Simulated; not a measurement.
An ordered 4-atom cell of LiLaO2 on the rocksalt lattice (R-3m), relaxed with r2SCAN. It is trigonal, R-3m (No. 166); conventional cell a = 3.631 Å, c = 15.116 Å, 14.38 Å³ an atom. Around Li lie 6 O at 2.46 Å; around La lie 6 O at 2.43 Å; around O lie 3 La at 2.43 Å and 3 Li at 2.46 Å.

```
Li La O
1.0
     1.81552    1.04819    5.03883
    -1.81552    1.04819    5.03883
     0.00000   -2.09638    5.03883
Li La O
1 1 2
Direct
  0.00000 0.00000 0.00000
  0.50000 0.50000 0.50000
  0.24764 0.24764 0.24764
  0.75236 0.75236 0.75236
```

3 runs of the program on this cell differ in the functional (and in the settings that go with it). Levels are in eV from each run's valence top; v1 is the last filled band, c1 the first empty one.

Run A, mean stress +4.8 GPa (compression positive):
```tsv
point	v5	v3	v1	c1	c2	c3
Γ	-2.94	-0.85	-0.62	13.88	15.46	15.46
T	-2.80	-2.11	-0.98	14.92	15.52	15.52
H₂	-2.34	-1.61	-0.31	14.63	14.88	15.93
```

Run B, mean stress -5.6 GPa (compression positive):
```tsv
point	v5	v3	v1	c1	c2	c3
Γ	-2.25	-0.69	-0.55	4.37	4.70	5.38
T	-2.15	-1.74	-0.77	4.70	5.27	5.38
H₂	-1.84	-1.35	-0.23	4.53	4.58	4.93
```

Run C, mean stress -0.9 GPa (compression positive):
```tsv
point	v5	v3	v1	c1	c2	c3
Γ	-2.45	-0.70	-0.53	6.55	7.92	7.94
T	-2.34	-1.84	-0.80	7.53	7.98	7.98
H₂	-1.97	-1.43	-0.24	7.05	7.18	7.91
```

**Question.** Match the runs to LDA, DDH-PBE0, Hartree-Fock.

**Answer.** A is Hartree-Fock, B is LDA, C is DDH-PBE0. In order of the gap: LDA 3.94, DDH-PBE0 6.04, Hartree-Fock 13.20 eV.

All values are calculated for a non-magnetic cell, which may be hypothetical.

The runs are scalar-relativistic, without spin-orbit coupling.

The program warns that its thresholds are loose for a hybrid's stress.

Cost: 7 timed runs behind this (inputs of 4 atoms) needed 3.5 s to 4.5 min of wall time each (median 26 s), on 2 threads of Arm Neoverse V1. For example: LDA single point, 3.5 s; PBE band structure, 3.9 s; r2SCAN relaxation, 21 s; PBE relaxation, 26 s. Launch command: `dft run input.yaml --threads 2 --pin off --max-ram 2211MiB --backend cpu --events-out ev --progress --plain --runs-dir out`. Each time covers all that its run computed. The hosts were shared, so the times are rough. The program was a development build.
